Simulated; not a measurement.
## Equation of state of arsenic, simple cubic

These are results of an electronic-structure code, DFT, PBEsol, plane waves (420 eV) with PAW, scalar-relativistic, not measurements. (PAW data from PBE, frozen cores regenerated.)

The cell is scaled uniformly from the relaxed one, with fractional coordinates and shape fixed. Energies are extrapolated to zero smearing, pressures are those at the given smearing. Magnetic state: spin not included.

| V (Å³/atom) | E − E₀ (meV/atom) | P (GPa) |
| --- | --- | --- |
| 17.165 | 99.0 | 15.23 |
| 17.945 | 40.2 | 9.03 |
| 18.726 | 8.9 | 3.99 |
| 19.506 | 0.0 | -0.08 |
| 20.286 | 8.9 | -3.34 |
| 21.066 | 32.1 | -5.94 |
| 21.847 | 66.7 | -8.04 |

Question: Fit a third-order Birch-Murnaghan equation.

Answer: V₀ = 19.48 Å³/atom, B₀ = 92 GPa, B₀′ = 4.5.

Time and hardware: 7 timed runs behind this (PBEsol equation of state) needed 0.73 to 0.97 s of wall time each (median 0.76 s), on 2 threads (processor not recorded). The program was a development build.
